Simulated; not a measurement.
## Cs2B3: competing structures

The calculation used DFT PBE, scalar-relativistic, plane waves, PAW. Settings: cutoff 420 eV, Γ-centred meshes spaced at most about 0.3 Å⁻¹, and about 0.25 Å⁻¹ or finer for metals (2π included), Gaussian smearing. No spin polarisation.

The zero of energy is the elements' standard structures at the same level; no fitted shifts are applied.

Temperature and zero-point effects are left out. Only the structures computed here compete, so a lower one can exist.

Invented guesses were relaxed alike, and ends that match in structure were merged. ΔE counts from the first row. Coordination counts B atoms around Cs (those within 1.25 times the shortest such distance or 1.15 times the sum of covalent radii; a plus sign parts nearer from farther groups). The ends were matched against large subsets of the Crystallography Open Database and the Materials Project, so a missing match doesn't prove that a structure is unreported.

```tsv
#	reached from	type and space group	atoms	Å³/atom	coordination	ΔE (meV/atom)	gap on mesh (eV)	in databases
1	random cell	P6/mmm (No. 191)	5	31.1	Cs 6+6	0	0.00	no match
2	A-type sesquioxide type (P-3m1)	P-3m1 (No. 164)	5	21.5	Cs 4+3	1260	0.00	no match
3	Zr3Ga2 type (P4/mbm)	P4/mbm (No. 127)	10	31.7	Cs 8	1681	0.00	no match
```

The lowest: Space group P6/mmm (No. 191), hexagonal, a = 6.196 Å, c = 4.677 Å. Around Cs lie 3 Cs at 3.58 Å, 6 B at 3.66 Å and 6 B at 4.27 Å; around B on a site of symmetry 6mm lie 2 B at 1.55–1.56 Å, 2 B at 3.12 Å and 6 Cs at 3.66 Å; B on a site of symmetry 6/mmm is surrounded by 2 B at 1.56 Å. Its energy over the elements is +0.31 eV/atom. The separate elements lie lower, so it is unstable against them. An observed structure of this formula, if there is one, may be missing.

```yaml
crystal:
  lattice:
    - [6.19626, 0.00000, 0.00000]
    - [-3.09813, 5.36612, 0.00000]
    - [0.00000, 0.00000, 4.67710]
  atoms:
    - { symbol: Cs, position: [0.33333, 0.66667, 0.00000] }
    - { symbol: Cs, position: [0.66667, 0.33333, 0.00000] }
    - { symbol: B, position: [0.00000, 0.00000, 0.83387] }
    - { symbol: B, position: [0.00000, 0.00000, 0.16613] }
    - { symbol: B, position: [0.00000, 0.00000, 0.50000] }
```

The second: Space group P-3m1 (No. 164), trigonal, a = 3.353 Å, c = 11.030 Å. Cs is surrounded by 4 B at 3.08–3.13 Å, 6 Cs at 3.35 Å and 3 B at 3.60 Å; B on a site of symmetry -3m has 6 Cs at 3.13 Å and 6 B at 3.35 Å; around B on a site of symmetry 3m lie 3 B at 1.94 Å, 1 Cs at 3.08 Å, 6 B at 3.35 Å and 3 Cs at 3.60 Å. Counting B atoms around Cs, the first has Cs 6+6 and the second has Cs 4+3. The first holds B–B chains (shortest 1.55 Å); the second holds B–B nets (shortest 1.94 Å). Cells relaxed within their symmetry can be saddle points.

Space group P-3m1 (No. 164). a = 3.353 Å, b = 3.353 Å, c = 11.030 Å, α = 90.00°, β = 90.00°, γ = 120.00°
```
atom  site  symmetry       x       y       z
  Cs    2d       3m.  0.3333  0.6667  0.2228
   B    1a      -3m.  0.0000  0.0000  0.0000
   B    2d       3m.  0.3333  0.6667  0.5022
```

Some candidate types were left out of the draw beforehand, so a known form may be missing.
